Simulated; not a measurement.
# Na₂CdGe₂S₆: Quadrupolar parameters

The cell is a refined structure from the COD, ions relaxed with PBE at fixed cell.

Space group Cc (No. 9); a = 7.3120, b = 12.6720, c = 11.5280 Å, β = 98.87°.

| site | Wyckoff | site symmetry | x | y | z |
| --- | --- | --- | --- | --- | --- |
| Na1 | 4a | 1 | 0.6258 | 0.3006 | 0.2837 |
| Na3 | 4a | 1 | 0.5191 | 0.0074 | 0.6495 |
| Cd | 4a | 1 | 0.6879 | 0.7505 | 0.4416 |
| Ge7 | 4a | 1 | 0.5658 | 0.3602 | 0.6625 |
| Ge9 | 4a | 1 | 0.8760 | 0.0242 | 0.4150 |
| S11 | 4a | 1 | 0.6114 | 0.9449 | 0.4236 |
| S13 | 4a | 1 | 0.1376 | 0.9325 | 0.4952 |
| S15 | 4a | 1 | 0.3670 | 0.6881 | 0.4700 |
| S17 | 4a | 1 | 0.9094 | 0.0009 | 0.7230 |
| S19 | 4a | 1 | 0.3940 | 0.2165 | 0.6369 |
| S21 | 4a | 1 | 0.3299 | 0.8434 | 0.7810 |

One atom of each set is listed; the run and its k-mesh use a cell of 22 atoms with edges of 7.32, 7.32, 11.53 Å.

The numbers come from a DFT calculation (r2SCAN, plane waves and PAW, scalar-relativistic, 500 eV cutoff, Γ-centred 5×5×3 k-points, Fermi–Dirac smearing 0.02 eV).

V_zz is the principal component of the electric field gradient with the largest magnitude, η = (V_xx − V_yy)/V_zz and C_Q = eQV_zz/h.

Na-23: I = 3/2, Q = 104.0 mb; ⁷³Ge: I = 9/2, Q = -196.0 mb; ³³S: I = 3/2, Q = -69.40 mb. Quadrupole moments are those of Pyykkö's year-2017 table.

Q: Give the quadrupolar parameters of the distinct sites.

A: 

| site | atoms | first shell | V_zz (10²¹ V/m²) | η | C_Q (MHz) |
| --- | --- | --- | --- | --- | --- |
| Na1 | 2 | 5 S at 2.79–3.00 Å | -0.43 | 0.84 | -1.08 |
| Na3 | 2 | 6 S at 2.80–3.21 Å | -0.32 | 0.70 | -0.805 |
| Cd | 2 | 4 S at 2.53–2.55 Å | -2.63 | 0.19 | – |
| Ge7 | 2 | 4 S at 2.20–2.29 Å | 5.62 | 0.83 | -26.6 |
| Ge9 | 2 | 4 S at 2.18–2.31 Å | -7.50 | 0.87 | 35.5 |
| S11 | 2 | 1 Ge at 2.20 Å; also 1 Cd at 2.53 Å, 2 Na at 2.90–3.19 Å | 14.95 | 0.58 | -25.1 |
| S13 | 2 | 2 Ge at 2.27–2.31 Å, angle 105°; also 2 Na at 2.95–3.21 Å | -15.88 | 0.57 | 26.6 |
| S15 | 2 | 1 Ge at 2.18 Å; also 1 Cd at 2.54 Å, 1 Na at 2.93 Å | 15.34 | 0.61 | -25.7 |
| S17 | 2 | 2 Ge at 2.29 Å, angle 109°; also 2 Na at 2.85–3.00 Å | -15.17 | 0.64 | 25.5 |
| S19 | 2 | 1 Ge at 2.21 Å; also 1 Cd at 2.55 Å, 2 Na at 2.79–2.80 Å | 15.74 | 0.55 | -26.4 |
| S21 | 2 | 1 Ge at 2.20 Å; also 1 Cd at 2.55 Å, 2 Na at 2.83–3.03 Å | 14.73 | 0.89 | -24.7 |

At S11, S15 and S19 V_zz points along its bond to Ge (within 5°) in each case. At S13 and S17 V_zz stands upright on the plane of its two bonds (within 4°) in each case.

Cd has no stable isotope with a ground-state quadrupole moment in the table, so no C_Q is given.

The largest force is 0.3 eV/Å, so the atoms aren't at the calculated equilibrium and relaxing them would move these values. Without spin–orbit coupling (the program notes it for Cd) the gradients can shift by some per cent, and by up to a factor of two, as the program warns.

Hardware: 1 thread of Arm Neoverse V1 (aarch64; 8 cores open to the job, memory cap 3.0 GiB, no GPU), a shared host with a load of 0.4 a core. Wall time 8.7 min, CPU time 8.7 min, peak memory 2.4 GiB.
